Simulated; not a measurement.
**CaInC4N4: competing structures**

The calculation used DFT PBE, scalar-relativistic, plane waves, PAW. All cells share a 420 eV cutoff and Γ-centred k meshes spaced at most about 0.3 Å⁻¹ (about 0.25 or finer for metals, 2π included). No spin polarisation.

Energies over the elements count from the elements' standard structures at the same level (N₂ as a molecule), with no fitted energy shifts.

These are static total energies at zero pressure. The comparison covers the computed candidates alone. For metals, differences of a few meV/atom aren't resolved. In P-43m at 28.4 Å³/atom, P4/mmm, P-43m at 29.5 Å³/atom an odd number of electrons in the primitive cell allows no gap without spin; a larger cell or a magnetic state could open one. A magnetic state wasn't ruled out in cells without spin, among them P-43m at 28.4 Å³/atom, P4/mmm, P-43m at 29.5 Å³/atom. The reference form of C is held partly by dispersion forces, which this level lacks.

Invented guesses were relaxed alike, and ends that match in structure were merged. ΔE counts from the first row. Coordination counts N atoms around C, Ca and In (those within 1.25 times the shortest such distance or 1.15 times the sum of covalent radii, 1.27 where that leaves under three; the shortest distance is added where it exceeds 1.18 times the sum of covalent radii). The ends were matched against large subsets of the Crystallography Open Database and the Materials Project, so a missing match doesn't prove that a structure is unreported.

```json
{"#": "1", "reached from": "two interpenetrating cyanide-bridged diamond nets", "type and space group": "P-43m (No. 215)", "atoms": "10", "Å³/atom": "28.4", "coordination": "Ca 4, In 4 from 3.3 Å, C 1", "ΔE (meV/atom)": "0", "gap on mesh (eV)": "0.00", "in databases": "no match"}
{"#": "2", "reached from": "stacked square cyanide-bridged sheets", "type and space group": "P4/mmm (No. 123)", "atoms": "10", "Å³/atom": "26.0", "coordination": "Ca 4 from 3.7 Å, In 4, C 1", "ΔE (meV/atom)": "157", "gap on mesh (eV)": "0.00", "in databases": "no match"}
{"#": "3", "reached from": "two interpenetrating cyanide-bridged diamond nets", "type and space group": "P-43m (No. 215)", "atoms": "10", "Å³/atom": "29.5", "coordination": "Ca 4 from 3.7 Å, In 4, C 1", "ΔE (meV/atom)": "166", "gap on mesh (eV)": "0.00", "in databases": "no match"}
```

The lowest: Space group P-43m (No. 215), cubic, a = 6.571 Å. Ca has 4 N at 2.35 Å; In is surrounded by 4 C at 2.17 Å; around C lie 1 N at 1.17 Å and 1 In at 2.17 Å; N has 1 C at 1.17 Å and 1 Ca at 2.35 Å. Its energy over the elements is +0.23 eV/atom. It can't be a ground state, since the elements alone are lower. An observed structure of this formula, if there is one, may be missing.

```xyz
10
Lattice="6.5711 0.0000 0.0000 0.0000 6.5711 0.0000 0.0000 0.0000 6.5711" Properties=species:S:1:pos:R:3 pbc="T T T"
Ca    3.2855    3.2855    3.2855
In    0.0000    0.0000    0.0000
C     1.2516    1.2516    1.2516
C     1.2516    5.3195    5.3195
C     5.3195    1.2516    5.3195
C     5.3195    5.3195    1.2516
N     1.9293    1.9293    1.9293
N     1.9293    4.6418    4.6418
N     4.6418    1.9293    4.6418
N     4.6418    4.6418    1.9293
```

The second: Space group P4/mmm (No. 123), tetragonal, a = 8.240 Å, c = 3.826 Å. Around Ca lie 4 C at 2.49 Å; around In lie 4 N at 2.17 Å; C has 1 N at 1.17 Å and 1 Ca at 2.49 Å; around N lie 1 C at 1.17 Å and 1 In at 2.17 Å. The shortest distance is 1.17 Å (C–N) in the first and 1.17 Å (C–N) in the second. Cells relaxed within their symmetry can be saddle points. Some candidate types were left out of the draw beforehand, so a known form may be missing.
